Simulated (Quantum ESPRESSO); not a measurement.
An input for Quantum ESPRESSO 7.5 (OZr):

File pw.in:

```
&CONTROL
  calculation = 'relax'
  prefix = 'pwscf'
  outdir = './tmp'
  pseudo_dir = './pseudo'
  tprnfor = .true.
  disk_io = 'low'
  nstep = 30
  forc_conv_thr = 0.0004
  etot_conv_thr = 1d-05
  max_seconds = 170
/
&SYSTEM
  ibrav = 0
  nat = 2
  ntyp = 2
  ecutwfc = 88
  nbnd = 13
  input_dft = 'x3lyp'
  occupations = 'fixed'
  nqx1 = 1
  nqx2 = 1
  nqx3 = 1
  ecutfock = 176
  assume_isolated = 'mt'
  lspinorb = .true.
/
&ELECTRONS
  conv_thr = 1d-07
  electron_maxstep = 75
  mixing_beta = 0.5
  adaptive_thr = .true.
/
&IONS
  ion_dynamics = 'bfgs'
/
ATOMIC_SPECIES
O     15.9990 O_ONCV_PBE-1.2.upf
Zr    91.2240 Zr_ONCV_PBE-1.2.upf
CELL_PARAMETERS angstrom
   9.0000000000    0.0000000000    0.0000000000
   0.0000000000    9.0000000000    0.0000000000
   0.0000000000    0.0000000000   11.0000000000
ATOMIC_POSITIONS crystal
O      0.4991560000    0.5013890000    0.4308820000
Zr     0.5005430000    0.5087270000    0.5856280000
K_POINTS gamma
```

Potentials or basis: SG15 PBE 1.2.

Launch:

```bash
$ OMP_NUM_THREADS=1 pw.x -in pw.in > pw.out
```

What does the program do with it?

The run stopped without a result. It printed:

pw.out:

```text
This program is part of the open-source Quantum ESPRESSO suite
     for quantum simulation of materials; please cite
         "P. Giannozzi et al., J. Phys.:Condens. Matter 21 395502 (2009);
         "P. Giannozzi et al., J. Phys.:Condens. Matter 29 465901 (2017);
         "P. Giannozzi et al., J. Chem. Phys. 152 154105 (2020);
     in publications or presentations arising from this work. More details at

     IMPORTANT: XC functional enforced from input :
     Exchange-correlation= X3LYP
                           (   9  14  28  13   0   0   0)
     EXX-fraction              =        0.22
     Any further DFT definition will be discarded
     Please, verify this is what you really want

     gamma-point specific algorithms are used

 %%%%%%%%%%%%%%%%%%%%%%%%%%%%%%%%%%%%%%%%%%%%%%%%%%%%%%%%%%%%%%%%%%%%%%%%%%%%%%
     Error in routine setup (1):
     spin orbit requires a non collinear calculation
 %%%%%%%%%%%%%%%%%%%%%%%%%%%%%%%%%%%%%%%%%%%%%%%%%%%%%%%%%%%%%%%%%%%%%%%%%%%%%%

     stopping ...
```

The X3LYP relaxation behind this (2 atoms in its input) lasted 0.15 s of wall time on one thread of AMD EPYC (Zen 3). The host was shared with other jobs, which can slow a run.
